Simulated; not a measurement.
## Calculated coordination and 17O quadrupole coupling for WO2 at a changed volume

Cell: a measured structure from the Crystallography Open Database (COD), relaxed with PBE at fixed cell and then changed (volume scaled by 0.94, ions relaxed).

Space group P2_1/c (No. 14); a = 5.4499, b = 4.7986, c = 5.5488 Å, β = 120.44°.

```
site  Wyckoff  site symmetry       x       y       z
   W       4e              1  0.7685  0.0080  0.7834
  O5       4e              1  0.8731  0.8027  0.1327
  O9       4e              1  0.6199  0.3215  0.8965
```

One atom of each set is listed.

Computed with an electronic-structure code: DFT, PBE, plane waves and PAW, scalar-relativistic, collinear spin, 420 eV cutoff, Γ-centred 8×8×8 k-points, Fermi–Dirac smearing 0.05 eV. Start moments as typed (μB): 2 on each W, none on the rest.

Q(17O) = -25.58 mb.

Task: Rank these O sites by |C_Q|, smallest first.
A. O9: 3 W at 1.96–2.04 Å; also 1 W at 3.28 Å
B. O5: 3 W at 1.93–1.98 Å; also 1 W at 3.15 Å

Result: A (1.37 MHz, η = 0.75), B (1.81 MHz, η = 0.53).

At O9 V_zz stands upright on the plane through its three neighbours (within 4°).

The run finds no gap above 0.1 eV (a metal, or nearly one), so the gradients can move by 10 % or more with the k-mesh. Without spin–orbit coupling the gradients at and beside W can be off by some per cent, at some sites by more. At this changed cell the PBE pressure is 25 GPa. The start moments die out, and the run ends without spin.

Run time: the run behind this (12 atoms in its input) needed 5.9 min on 4 threads of Intel Xeon Platinum 8259CL (Skylake/Cascade Lake), with a peak memory of 2.6 GiB. Command: `dft run input.yaml --threads 4 --pin off --max-ram 8192MiB --backend cpu --events-out ev --progress --plain --runs-dir out`. The host was shared, and the program was a development build.
